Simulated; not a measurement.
**A trial form of ZnGe2N2**

Method: DFT PBE, scalar-relativistic, plane waves, PAW. Cutoff 420 eV, Gaussian smearing, Γ-centred meshes. Cell and atoms relax first on a coarse mesh, the cell is then made exact in the group found at 0.06 to 0.08 Å, and last on a converged mesh; the steps can't lower the symmetry of their start. No spin polarisation.

This trial cell of ZnGe2N2 was written down by chemical analogy (P-3m1, No. 164). Its size is a guess.

```cif
data_structure
_symmetry_space_group_name_H-M 'P 1'
_symmetry_Int_Tables_number 1
_cell_length_a 3.2000
_cell_length_b 3.2000
_cell_length_c 8.0000
_cell_angle_alpha 90.000
_cell_angle_beta 90.000
_cell_angle_gamma 120.000
_cell_volume 70.94
loop_
_atom_site_label
_atom_site_type_symbol
_atom_site_fract_x
_atom_site_fract_y
_atom_site_fract_z
_atom_site_occupancy
Zn1 Zn 0.00000 0.00000 0.00000 1
Ge1 Ge 0.33333 0.66667 0.34500 1
Ge2 Ge 0.66667 0.33333 0.65500 1
N1 N 0.00000 0.00000 0.76600 1
N2 N 0.00000 0.00000 0.23400 1
```

The zero of energy is the elements' standard structures at the same level (N₂ as a molecule); no fitted shifts are applied.

**Question.** Which structure results?

**Answer.** The symmetry stays P-3m1 (No. 164). The volume per atom shrinks by 4.2 %, from 14.2 to 13.6 Å³. The shortest distance goes from 1.87 Å (Zn–N) to 1.98 Å (Zn–N). Conventional cell: a = 3.125 Å, c = 8.031 Å. Zn is surrounded by 2 N at 1.98 Å; Ge has 3 N at 2.01 Å; N is surrounded by 1 Zn at 1.98 Å and 3 Ge at 2.01 Å.

```yaml
crystal:
  lattice:
    - [3.12542, 0.00000, 0.00000]
    - [-1.56271, 2.70670, 0.00000]
    - [0.00000, 0.00000, 8.03070]
  atoms:
    - { symbol: Zn, position: [0.00000, 0.00000, 0.00000] }
    - { symbol: Ge, position: [0.33333, 0.66667, 0.35662] }
    - { symbol: Ge, position: [0.66667, 0.33333, 0.64338] }
    - { symbol: N, position: [0.00000, 0.00000, 0.75357] }
    - { symbol: N, position: [0.00000, 0.00000, 0.24643] }
```

**Question.** Give its energy and gap.

**Answer.**

- Formation energy: +0.23 eV/atom
- Gap on the 12×12×4 mesh of the 5-atom cell: 0 eV (a metal)

It can't be a ground state, since the elements alone are lower.

The last run used Gaussian smearing of 0.10 eV. The zero gap may come from the functional, which often closes small gaps. Symmetry constrained the relaxation, so the result can be a saddle point. Another cell of the same search, in Cmc2_1, lies 30 meV/atom lower, so this cell isn't the stable form at this level.

Run times: 3 of the runs behind this (PBE cell relaxation; inputs of 5 to 10 atoms) took 9.6 s to 10 min of wall time each, on one thread of Intel Xeon at 2.7 GHz. Launch command: `dft run input.yaml --threads 1 --pin off --max-ram 2560MiB --backend cpu --events-out ev --progress --plain --runs-dir out`. The hosts were shared with other jobs. The program was a development build.
